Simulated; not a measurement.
Two free-standing sheets computed with an electronic-structure code: CaBr2 (2H monolayer, relaxed with r2SCAN, a = 4.077 Å); ZnS (honeycomb monolayer, relaxed with r2SCAN, a = 3.851 Å). These are one-electron levels of isolated sheets against the vacuum level; interface dipoles and quasiparticle corrections are left out. Simulated, non-magnetic, generated structures, which need not be known phases.

```json
{"level": "PBE", "CaBr2 valence top (eV)": "-7.65", "CaBr2 conduction bottom (eV)": "-3.42", "ZnS valence top (eV)": "-5.99", "ZnS conduction bottom (eV)": "-3.34"}
{"level": "r2SCAN", "CaBr2 valence top (eV)": "-8.04", "CaBr2 conduction bottom (eV)": "-3.36", "ZnS valence top (eV)": "-6.20", "ZnS conduction bottom (eV)": "-2.99"}
{"level": "HSE06", "CaBr2 valence top (eV)": "-8.51", "CaBr2 conduction bottom (eV)": "-3.04", "ZnS valence top (eV)": "-6.64", "ZnS conduction bottom (eV)": "-2.71"}
{"level": "PBE0", "CaBr2 valence top (eV)": "-8.90", "CaBr2 conduction bottom (eV)": "-2.69", "ZnS valence top (eV)": "-7.01", "ZnS conduction bottom (eV)": "-2.38"}
```

Q: Work out the band offsets of the pair with HSE06.

A: Valence offset: -6.64 − (-8.51) = 1.87 eV, with ZnS on top. Conduction offset: |-3.04 − (-2.71)| = 0.33 eV, with CaBr2 lower.

Q: Which type of alignment is that, and where do carriers collect?

A: Type II: holes collect in ZnS and electrons in CaBr2, across an interlayer gap of -3.04 − (-6.64) = 3.60 eV. All levels in the table give this type.

Q: What is the lattice mismatch?

A: (3.851 − 4.077)/4.077 = -5.5 %, so a stack forms a moiré pattern or strains both layers.

Q: Do the edges of CaBr2 straddle the water redox levels at pH 0, −4.44 and −5.67 eV?

A: The conduction bottom, -3.04 eV, lies 1.40 eV above H⁺/H₂, and the valence top, -8.51 eV, 2.84 eV below O₂/H₂O: yes, before overpotentials and solvation.

The runs are scalar-relativistic, without spin-orbit coupling.

Where an edge lies off the special points, it is a point of the mesh or the k point where a search put PBE's edge or least direct gap, reused for the other functionals, whose own edges may lie a little apart; PBE's own value is read along its path and can be a few hundredths of an eV high.

The meshes of the hybrids are coarse, so their gaps aren't converged to the digits shown.

Wall time of the runs with 2 to 3 atoms in the input: PBE band structure (2 runs), 5.5 to 8 s each on 2 threads; r2SCAN single point (2 runs), 9.7 to 16 s each on 2 threads; r2SCAN relaxation (2 runs), 23 to 34 s each on one NVIDIA H100 GPU, with 2 threads; PBE relaxation (2 runs), 40 s each on one NVIDIA H100 GPU, with 2 threads; PBE0 single point (2 runs), 43 to 54 s each on one NVIDIA H100 GPU, with 2 threads; HSE06 single point (2 runs), 45 to 53 s each on one NVIDIA H100 GPU, with 2 threads. They ran on 2 threads of AMD EPYC 7R13 (Zen 3), plus one NVIDIA H100 GPU for 8 of the runs. Each time covers all that its run computed. The hosts were shared, and the program was a development build.
